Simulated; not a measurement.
**FeP, relaxed from a rocksalt start to space group I4/mmm (read at 0.02 Å)**

Level of theory: DFT, r²SCAN, scalar-relativistic, collinear spin; plane waves to 500 eV with PAW datasets, Γ-centred 12×12×6 mesh, 0.05 eV Gaussian smearing; PAW files: the program's generated set soft_2.

```yaml
crystal:
  lattice:
    - [0.00000, 2.40051, 2.40051]
    - [4.76235, 2.40051, 2.40051]
    - [4.76235, 4.80101, 0.00000]
  atoms:
    - { symbol: Fe, position: [0.50000, 0.50000, 0.00000] }
    - { symbol: P, position: [0.00000, 0.00000, 0.00000] }
    - { symbol: Fe, position: [0.50000, 0.50000, 0.50000] }
    - { symbol: P, position: [0.00000, 0.00000, 0.50000] }
```

The start was a prototype's sites filled with these elements. The Crystallography Open Database lists the compound in space groups Pna21, Pnma, so this is a trial structure.

Magnetic state: antiferromagnetic, site spin moments Fe 2.71, -2.71; P -0.05, 0.05 μB.

The run above is the reference. The same cell was run again with other input settings; several of them aren't fit for production, so the rows show the settings' effect and aren't properties of the material.

```tsv
keys changed	outcome	ΔE (meV/atom)	P (GPa)	gap on the mesh (eV)	cell moment (μB)	largest force component (eV/Å)	SCF iterations	rough core-seconds	new warnings
none (reference)	converged	0.0	0.0	metal	0.00	0.000	–	–	–
scf.occupations.method: "gaussian" → "methfessel_paxton"; scf.occupations.width: 0.05 → 0.005; basis.ecutrho_ratio: 4 → 12	converged	0.1	0.1	metal	0.00	0.000	15	100	–
scf.lower_state_search: "standard"; scf.mixing.preconditioner: "ldos"	converged	0.0	0.0	metal	0.00	0.000	13	60	–
```

ΔE is the energy with the smearing extrapolated to zero. It is left out where the change alters the Hamiltonian or the spin treatment. The varied runs start from atomic densities (corrected by the program's trained start where that serves), with the default search for lower states unless a row changes it, while the reference went on from a saved state, so a magnet may end in another state whatever the setting.

(1) What happens with these changes: scf.occupations.width: 0.05 → null; scf.occupations.method: "gaussian" → "tetrahedron"; hamiltonian.hubbard: {"sites": [{"species": "Fe", "l": "d", "u_eff": 8.0}], "double_counting": "amf"}?

(2) What happens with these changes: scf.occupations.width: 0.05 → 0.3; hamiltonian.hubbard: {"sites": [{"species": "Fe", "l": "d", "u_eff": 5.0}], "double_counting": "amf"}; scf.algorithm: "density_mixing"?

Answers:

(1) outcome converged, P (GPa) 25.5, gap on the mesh (eV) metal, cell moment (μB) 0.00, largest force component (eV/Å) 0.000, SCF iterations 48, rough core-seconds 230, new warnings band table not solved further; filled band counts differ across k points; look outside group; minimisation memory short; tetrahedron derivatives may miss energy slope.

(2) outcome converged, P (GPa) 12.6, gap on the mesh (eV) metal, cell moment (μB) 0.00, largest force component (eV/Å) 0.000, SCF iterations 41, rough core-seconds 110, new warnings filled band counts differ across k points.

1 further run (cut off, refused for memory, with changed atoms or starts, or in doubt) is left out.

Of the reference: The run wasn't fully tested for a lower electronic state. Site moments are of spin, integrated over atomic spheres.

Hardware for the timed runs behind this: 2 threads of Arm Neoverse V2. The hosts were shared with other jobs. The program was a development build.
